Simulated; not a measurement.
These are results of an electronic-structure code, DFT PBE, scalar-relativistic, plane waves, PAW, and for the lanthanide a 4f-in-core norm-conserving potential, not measurements. Settings: cutoff 690 eV, Γ-centred meshes spaced at most about 0.3 Å⁻¹, and about 0.25 Å⁻¹ or finer for metals (2π included), Gaussian smearing. No spin polarisation.

Temperature and zero-point effects are left out.

Compare these two cells of SmSb, each relaxed at this level.

A.

```xyz
4
Lattice="4.4194 0.0000 0.0000 -2.2097 3.8273 0.0000 0.0000 0.0000 7.6736" Properties=species:S:1:pos:R:3 pbc="T T T"
Sm    0.0000    0.0000    0.0000
Sm    0.0000    0.0000    3.8368
Sb    0.0000    2.5516    1.9184
Sb    2.2097    1.2758    5.7552
```

B.

```xyz
4
Lattice="2.0996 -5.9414 0.0000 2.0996 5.9414 0.0000 0.0000 0.0000 4.7720" Properties=species:S:1:pos:R:3 pbc="T T T"
Sm    2.0996   -1.4732    1.1930
Sm    2.0996    1.4732    3.5790
Sb    2.0996   -4.5925    1.1930
Sb    2.0996    4.5925    3.5790
```

Problem. Which would you expect to be lower, and how large is the difference?

Solution. A is lower, by 41 meV/atom. A has the nickel arsenide type, space group P6_3/mmc (No. 194), 32.4 Å³/atom and no gap on its mesh; B has space group Cmcm (No. 63), 29.8 Å³/atom and no gap. Counting Sb atoms around Sm (those within 1.25 times the shortest such distance or 1.15 times the sum of covalent radii, 1.27 where that leaves under three; a plus sign parts nearer from farther groups), A has Sm 6 and B has Sm 5+2. The lower one is the more open, so pressure narrows the difference. In A, around Sm lie 6 Sb at 3.19 Å; around Sb lie 6 Sm at 3.19 Å. In B, Sm has 5 Sb at 3.12–3.18 Å, 2 Sb at 3.52 Å and 2 Sm at 3.79 Å; around Sb lie 5 Sm at 3.12–3.18 Å, 2 Sm at 3.52 Å and 2 Sb at 3.60 Å. Both come from invented guesses. The lowest form computed isn't among them: it has the rock salt type, space group Fm-3m (No. 225), 31.3 Å³/atom, is reached from a cell as deposited in COD and lies 108 meV/atom below the best shown.

These runs have no spin–orbit coupling, which can matter for Sb. Cells relaxed within their symmetry can be saddle points. Some candidate types were left out of the draw beforehand, so a known form may be missing.

The lanthanide is trivalent by construction, without f bands, f moments or other valences.
